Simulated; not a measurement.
All numbers below come from DFT PBE, scalar-relativistic, plane waves, PAW. All cells share a 420 eV cutoff and Γ-centred k meshes spaced about 0.3 Å⁻¹ or finer (0.25 for metals, 2π included). No spin polarisation.

A search over trial structures of Ga2SnO gave this relaxed cell.

```
CELL_PARAMETERS angstrom
-3.69000 3.69000 2.90618
3.69000 -3.69000 2.90618
3.69000 3.69000 -2.90618
ATOMIC_POSITIONS crystal
Ga 0.85641 0.35641 0.21282
Ga 0.14359 0.64359 0.78718
Ga 0.64359 0.85641 0.50000
Ga 0.35641 0.14359 0.50000
Sn 0.50000 0.50000 0.00000
Sn 0.00000 0.00000 0.00000
O 0.75000 0.25000 0.50000
O 0.25000 0.75000 0.50000
```

Q: Is it a true minimum?

A: As far as tested, yes. The phonons on a 2×2×2 q mesh of the computed 8-atom cell show no imaginary mode. (Phonon run: 8×8×8 k mesh, Gaussian smearing of 0.10 eV.) After random moves of the atoms it relaxes back. The optical modes at Γ run from 41 to 377 cm⁻¹, and the highest mode on the mesh lies at 383 cm⁻¹. Ga is surrounded by 2 O at 2.09 Å and 2 Sn at 2.84 Å; Sn is surrounded by 4 Ga at 2.84 Å and 2 Sn at 2.91 Å; O is surrounded by 4 Ga at 2.09 Å.

Phonons of metals hang on the k mesh and the smearing.

Wall times, where recorded: PBE cell relaxation (8 atoms), 2.3 min on one thread; PBE phonon run, 26 min on 3 threads. They ran on Intel Xeon 6975P-C (Granite Rapids). This isn't a like-for-like benchmark. The hosts were shared, so the times are rough. The program was a development build.
